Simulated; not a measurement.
Start of a relaxation of La₆N:

```
CELL_PARAMETERS angstrom
6.40000 0.00000 0.00000
-3.20000 5.54256 0.00000
0.00000 0.00000 10.54000
ATOMIC_POSITIONS crystal
La 0.66667 0.66663 0.62500
La 0.99997 0.66663 0.87500
La 0.99997 0.33333 0.62500
La 0.33337 0.33333 0.87500
La 0.33337 0.00003 0.62500
La 0.66667 0.00003 0.87500
La 0.33333 0.99997 0.12500
La 0.00003 0.66667 0.37500
La 0.66663 0.99997 0.37500
La 0.00003 0.33337 0.12500
La 0.66663 0.66667 0.12500
La 0.33333 0.33337 0.37500
N 0.66667 0.33333 0.75000
N 0.33333 0.66667 0.25000
```

All numbers below come from an electronic-structure code, DFT PBE, scalar-relativistic, plane waves, PAW. Cutoff 420 eV, Gaussian smearing, Γ-centred meshes. Cell and atoms relax first on a coarse mesh, the cell is then made exact in the group found at 0.06 to 0.08 Å, and last on a converged mesh; the steps can't lower the symmetry of their start. No spin polarisation.

A guess keeps its type if space group and coordination stay and the shape of the cell changes little (axis ratios within about 15 %, angles within 6°); the volume may change.

Task: Will the relaxed cell still be of the starting type?

Result: It keeps its type. The symmetry stays P-31c (No. 163). The volume per atom grows by 24.8 %, from 26.7 to 33.3 Å³. The shortest distance goes from 2.51 Å (La–N) to 2.53 Å (La–N). The ratio c/a of the conventional cell changes by a factor of 1.14. Counting neighbours within 15 % of an atom's shortest distance, the start has La 1, N 6 and the end La 1, N 6.

The last run used a 6×6×4 mesh (in the run's order of axes) for its 14-atom cell and Gaussian smearing of 0.10 eV. The cell is a metal run without spin; a magnetic state may lie lower. A structure relaxed within its symmetry needn't be a true minimum. Another cell of the same search, in P-3m1, lies 29 meV/atom lower, so this cell isn't the stable form at this level.

Run times: 3 of the runs behind this (PBE cell relaxation; inputs of 7 to 14 atoms) needed 3.3 to 15 min of wall time each, on one thread of Intel Xeon at 2.5 GHz (Skylake/Cascade Lake). Launch command: `dft run input.yaml --threads 1 --pin off --max-ram 2560MiB --backend cpu --events-out ev --progress --plain --runs-dir out`. The hosts were shared, and the program was a development build.
